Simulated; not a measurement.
Level of theory: DFT PBE, scalar-relativistic, plane waves, PAW. All cells share a 420 eV cutoff and Γ-centred k meshes spaced at most about 0.3 Å⁻¹ (about 0.25 or finer for metals, 2π included). No spin polarisation.

All energies are static (0 K, no zero-point motion).

Two relaxed structures of Y4F3:

1.

```
Y F
1.0
     4.18451   -4.38219    0.00000
     4.18451    4.38219    0.00000
     0.00000    0.00000    4.05213
Y F
4 3
Direct
  0.28900 0.28900 0.50000
  0.71100 0.71100 0.50000
  0.21805 0.78195 0.00000
  0.78195 0.21805 0.00000
  0.84059 0.84059 0.00000
  0.15941 0.15941 0.00000
  0.50000 0.50000 0.00000
```

2.

```
Y F
1.0
     5.43698    0.00000    0.00000
     0.00000    5.43698    0.00000
     0.00000    0.00000    5.43698
Y F
4 3
Direct
  0.75258 0.24742 0.24742
  0.24742 0.75258 0.24742
  0.24742 0.24742 0.75258
  0.75258 0.75258 0.75258
  0.00000 0.00000 0.50000
  0.50000 0.00000 0.00000
  0.00000 0.50000 0.00000
```

Problem. Which form is favoured at zero pressure, and by what margin per atom?

Solution. Cell 2 is lower, by 9 meV/atom. Cell 1 has space group Cmmm (No. 65), 21.2 Å³/atom and no gap on its mesh; cell 2 has space group P-43m (No. 215), 23.0 Å³/atom and no gap. Counting F atoms around Y (those within 1.25 times the shortest such distance or 1.15 times the sum of covalent radii; a plus sign parts nearer from farther groups; a slash parts the counts of unlike sites), cell 1 has Y 3/2+2 and cell 2 has Y 3. The lower one is the more open, so pressure narrows the difference. Both come from invented guesses. The lowest form computed isn't among them: it has space group P-42m (No. 111), 22.3 Å³/atom and lies 125 meV/atom below the best shown.

The k mesh leaves some 4 meV/atom of noise in the energy of each metallic cell. In Cmmm, P-43m an odd number of electrons in the primitive cell allows no gap without spin; a larger cell or a magnetic state could open one. A magnetic state wasn't ruled out in cells without spin, among them Cmmm, P-43m. Cells relaxed within their symmetry can be saddle points. Some candidate types were left out of the draw beforehand, so a known form may be missing.
